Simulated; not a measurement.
Wanted: the native input for a run.

```yaml
Task: relaxation of cell and atoms
Functional: PBEsol
Potentials_or_basis: built-in PAW
Cutoff: "420 eV (not typed: the program's choice for these potentials)"
k_mesh: 10 × 10 × 10
Occupations: fermi-dirac, width 0.05 eV
Spin: no spin polarisation
Target_pressure_GPa: 0
```

BIr:

```
B Ir
1.0
     2.73593    0.00000    0.00000
     0.00000    2.73593    0.00000
     0.00000    0.00000    2.73593
B Ir
1 1
Direct
  0.50000 0.50000 0.50000
  0.00000 0.00000 0.00000
```

The cell was built by a generator and needn't be a form met in nature.

One way to write it, as run:

input.yaml

```yaml
crystal:
  lattice:
    - [2.73593, 0.0, 0.0]
    - [0.0, 2.73593, 0.0]
    - [0.0, 0.0, 2.73593]
  atoms:
    - { symbol: B, position: [0.5, 0.5, 0.5] }
    - { symbol: Ir, position: [0.0, 0.0, 0.0] }
hamiltonian:
  xc: pbesol
  pseudopotentials: { kind: paw }
kpoints:
  mp_grid: { grid: [10, 10, 10] }
scf:
  occupations: { method: fermi_dirac, width: 0.05 }
output:
  forces: true
  stress: true
  eigenvalues: true
  write_density: true
  write_potential: true
  elf: true
  volumetric_format: npy
relax:
  f_tol: 0.01
  max_steps: 40
  cell: { stress_tol: 0.05 }
```

Potentials or basis: built-in PAW.

Launch:

```console
$ dft run input.yaml --threads 2 --pin off --max-ram 5632MiB --backend cpu --events-out ev --progress --plain --runs-dir out
```

Results of the run:

| Quantity | Value |
| --- | --- |
| Relaxed volume | 10.00 Å³/atom |
| Relaxed cell | a = 2.714 Å, b = 2.714 Å, c = 2.714 Å, α = 90.00°, β = 90.00°, γ = 90.00° |
| Space group after relaxing (to 0.05 Å) | Pm-3m (No. 221) |
| Energy gained by relaxing | 6.5 meV/atom |
| Ionic steps | 5 |
| Pressure after relaxing | 0.0 GPa |
| Band gap on the k mesh | none (metal or under the smearing width) |

Caveat: the plane-wave basis is chosen anew once the cell has moved, so the energies of steps on either side of that aren't comparable; the PAW data sets come from PBE, with cores solved anew for the run's functional, which leaves a small shift of forces and pressure.

Run time: 2.9 s on 2 threads of Arm Neoverse V2 (shared host), peak memory 0.3 GiB.
